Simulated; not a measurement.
**From a trial cell to the properties of PaAs, relaxed from a CuPt-type start to space group Fm-3m (read at 0.02 Å)**

The computed numbers are results of r²SCAN, scalar-relativistic (collinear spin) in a plane-wave PAW code at 500 eV, 10×10×10 k-mesh, Gaussian smearing of 0.05 eV; PAW files: the program's generated set soft_2.

This is a trial structure: such lanthanide and actinide compounds mostly take the rock-salt structure.

Starting cell:

```
Pa As
1.0
     1.94263    1.12158    3.58626
    -1.94263    1.12158    3.58626
     0.00000   -2.24316    3.58626
Pa As
1 1
Direct
  0.50000 0.50000 0.50000
  0.00000 0.00000 0.00000
```

Starting moments (μB, in the order of the atoms): 0.05, 0.0.

The runs in order:

| run | level | k-mesh | kind | V (Å³/atom) | P (GPa) | E − E(final) (meV/atom) | gap on the mesh (eV) |
| --- | --- | --- | --- | --- | --- | --- | --- |
| 1 | PBE, 420 eV | 8×8×8 | shape and atoms relaxed, volume fixed | 23.44 | 4.3 | – | metal |
| 2 | PBE, 420 eV | 8×8×8 | shape and atoms relaxed, volume fixed | 24.39 | -0.6 | – | metal |
| 3 | r²SCAN | 10×10×10 | shape and atoms relaxed, volume fixed | 24.39 | -1.1 | 0.8 | metal |
| 4 | r²SCAN | 10×10×10 | shape and atoms relaxed, volume fixed | 24.20 | -0.2 | 0.0 | metal |
| 5 | r²SCAN | 10×10×10 | shape and atoms relaxed, volume fixed | 24.16 | 0.0 | 0.0 | metal |

The cell is relaxed to zero pressure at this level.

The final structure (symmetry read at 0.01 Å). The structure is cubic, space group Fm-3m (No. 225). The conventional cell has a = 5.782 Å, b = 5.782 Å, c = 5.782 Å, α = 90.00°, β = 90.00°, γ = 90.00°. Pa (site symmetry m-3m) has 6 As at 2.89 Å as nearest neighbours. As (site symmetry m-3m) is surrounded by 6 Pa at 2.89 Å. (Neighbours are counted to 15 % beyond the shortest distance.)

```
atom  site  symmetry       x       y       z
  Pa    4b      m-3m  0.0000  0.0000  0.5000
  As    4a      m-3m  0.0000  0.0000  0.0000
```

- None of 1 magnetic starts ended more than 0.5 meV/atom under the solution without spin polarisation.
- At the final geometry the gap, band path included, is zero (metallic) and no site carries a moment.
- The equation of state gives B0 = 122 GPa and B0′ = 4.6.
- The runs in the table took roughly 13 core-minutes.

These numbers lack spin–orbit coupling. The run wasn't fully tested for a lower electronic state. The starting moments died out; a magnetic state reached from other starts isn't excluded.
